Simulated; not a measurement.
The elements of this relaxed trial crystal are hidden behind letters.

```
lattice vectors (Å)
   2.6220    1.5138    2.8142
  -2.6220    1.5138    2.8142
   0.0000   -3.0277    2.8142
fractional positions
X 0.0000 0.0000 0.0000
Z 0.3432 0.3432 0.3432
Z 0.6568 0.6568 0.6568
```

Theory: DFT PBE, scalar-relativistic, plane waves, PAW. Cutoff 420 eV, Γ-centred 10×10×10 mesh (3-atom cell), Gaussian smearing of 0.10 eV, no spin polarisation.

| Property | Result |
| --- | --- |
| Space group | R-3m (No. 166) |
| Conventional cell | a = 5.244 Å, c = 8.443 Å |
| Volume per atom | 22.34 Å³ |
| Density | 6.54 g/cm³ |
| Formation energy | +0.19 eV/atom |
| Gap on the 10×10×10 mesh of the 3-atom cell | 0 eV (a metal) |

Energies are uncorrected and count from the elements' standard states at the same level.

Problem. X is a p-block element of period 5 and Z is a p-block element of period 4. Which elements are they?

Solution. X = Sn, Z = Ge, so the formula is SnGe2. Density times volume gives a mean mass of 6.54 × 22.34/1.6605 = 88.0 u per atom, and this set has 88.0 u. Around Sn lie 8 Ge at 2.90–3.03 Å; Ge has 1 Ge at 2.65 Å, 4 Sn at 2.90–3.03 Å and 3 Ge at 3.03 Å. Other sets within the hints have nearly the same mass, so mass alone doesn't settle it; this one was computed.

The end has C2/m (No. 12) at a tolerance of 0.01 Å; the cell shown is made exact in the group found at 0.05 Å. A structure relaxed within its symmetry needn't be a true minimum. Another cell of the same search, in P-3m1, lies 154 meV/atom lower, so this cell isn't the stable form at this level.

Cost: 3 of the runs behind this (PBE cell relaxation; inputs of 3 to 6 atoms) took 3.2 to 7.5 min of wall time each, on one thread of Intel Xeon at 2.5 GHz (Skylake/Cascade Lake). Launch command: `dft run input.yaml --threads 1 --pin off --max-ram 2560MiB --backend cpu --events-out ev --progress --plain --runs-dir out`. The hosts were shared, so the times are rough. The program was a development build.
